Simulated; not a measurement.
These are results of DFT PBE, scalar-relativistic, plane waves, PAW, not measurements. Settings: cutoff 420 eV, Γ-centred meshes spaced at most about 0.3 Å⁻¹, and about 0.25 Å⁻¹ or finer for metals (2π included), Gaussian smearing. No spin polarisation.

Temperature and zero-point effects are left out.

Two relaxed structures of CdSeS₃:

A.

```
Cd Se S
1.0
     4.80750    0.00000    0.00000
     0.00000    4.80750    0.00000
     0.00000    0.00000    4.80750
Cd Se S
1 1 3
Direct
  0.00000 0.00000 0.00000
  0.50000 0.50000 0.50000
  0.50000 0.50000 0.00000
  0.00000 0.50000 0.50000
  0.50000 0.00000 0.50000
```

B.

```
Cd Se S
1.0
     3.24707    1.87470    3.16545
    -3.24707    1.87470    3.16545
     0.00000   -3.74939    3.16545
Cd Se S
1 1 3
Direct
  0.50000 0.50000 0.50000
  0.00000 0.00000 0.00000
  0.10874 0.50000 0.89126
  0.89126 0.10874 0.50000
  0.50000 0.89126 0.10874
```

Question: Which form is favoured at zero pressure, and by what margin per atom?

Answer: B is lower, by 212 meV/atom. A has the cubic perovskite type, space group Pm-3m (No. 221), 22.2 Å³/atom and no gap on its mesh; B has space group R32 (No. 155), 23.1 Å³/atom and no gap. Counting S atoms around Cd and Se (those within 1.25 times the shortest such distance or 1.15 times the sum of covalent radii; the shortest distance is added where it is long for a bond), A has Cd 12 from 3.4 Å, Se 6 and B has Cd 3, Se 6. The lower one is the more open, so pressure narrows the difference. Even the lower one lies +0.26 eV/atom against the reference forms of the elements (uncorrected), so neither is stable at this level. Both come from invented guesses. The lowest form computed isn't among them: it has space group Pmm2 (No. 25), 25.5 Å³/atom and lies 279 meV/atom below the best shown.

The zero gap of Pm-3m, R32 may come from the functional, which often closes small gaps. Cells relaxed within their symmetry can be saddle points. Some candidate types were left out of the draw beforehand, so a known form may be missing.
